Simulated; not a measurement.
Computed with an electronic-structure code, DFT PBE, scalar-relativistic, plane waves, PAW. Cutoff 420 eV, Γ-centred meshes of about 0.25 Å⁻¹ or finer for metals and 0.3 Å⁻¹ for insulators (2π included), Gaussian smearing. No spin polarisation.

All energies are static (0 K, no zero-point motion).

Two forms of La2O were relaxed alike.

A.

```
La O
1.0
     4.26255    0.00000    0.00000
     0.00000    4.26255    0.00000
     0.00000    0.00000    9.48564
La O
4 2
Cartesian
  2.1313 0.0000 8.3708
  0.0000 2.1313 1.1149
  2.1313 0.0000 4.0464
  0.0000 2.1313 5.4392
  2.1313 2.1313 0.0000
  0.0000 0.0000 0.0000
```

B.

```
La O
1.0
     1.90793   -7.58108    0.00000
     1.90793    7.58108    0.00000
     0.00000    0.00000    5.17213
La O
4 2
Cartesian
  1.9079 -2.9504 1.2930
  1.9079 -6.4231 1.2930
  1.9079 6.4231 3.8791
  1.9079 2.9504 3.8791
  1.9079 2.7632 1.2930
  1.9079 -2.7632 3.8791
```

Problem. Which is lower in energy, and by how much?

Solution. A is lower, by 25 meV/atom. A has space group P4/nmm (No. 129), 28.7 Å³/atom and no gap on its mesh; B has space group Cmcm (No. 63), 24.9 Å³/atom and no gap. Counting O atoms around La (those within 1.25 times the shortest such distance or 1.15 times the sum of covalent radii; the shortest distance is added where it is long for a bond; a slash parts the counts of unlike sites), A has La 4/4 from 4.6 Å and B has La 2/4. The lower one is the more open, so pressure narrows the difference. Both come from trial cells of a structure search, whose lowest cell (P4/mmm, 23.2 Å³/atom) lies 51 meV/atom below the lower of the two.

The k mesh leaves some 4 meV/atom of noise in the energy of each metallic cell. Cells relaxed within their symmetry can be saddle points. Some candidate types were left out of the draw beforehand, so a known form may be missing.

Form A is best read as an intergrowth of oxide and metal. Half of its La binds O in sheets of edge-sharing OLa4 tetrahedra, while the other half, with its nearest O at 4.6 Å, forms metallic double layers. In B every La keeps some contact with O, which sits in a distorted octahedron of La. The preference for A probably reflects its shorter La–O bonds and uninterrupted La–La bonding, which together outweigh the lower O coordination and looser packing. The missing gap is expected in both: O takes up only part of the La valence electrons, and the rest stay in La 5d/6s bands.

Openness itself is not what stabilises A, since the P4/mmm cell is both denser and lower in energy. Moderate pressure should therefore favour that cell further over both forms, rather than simply bring B forward. The ordering of A and B thus concerns two higher-lying structures, and it leaves open whether any La2O would survive disproportionation into La metal and La2O3, the well-known stable oxide.

Timing: 3 of the runs behind this (PBE cell relaxation; inputs of 3 to 6 atoms) needed 31 s to 2.1 min of wall time each, on one thread of Intel Xeon 6975P-C (Granite Rapids). Launch command: `dft run input.yaml --threads 1 --pin off --max-ram 2560MiB --backend cpu --events-out ev --progress --plain --runs-dir out`. The hosts were shared with other jobs. The program was a development build.
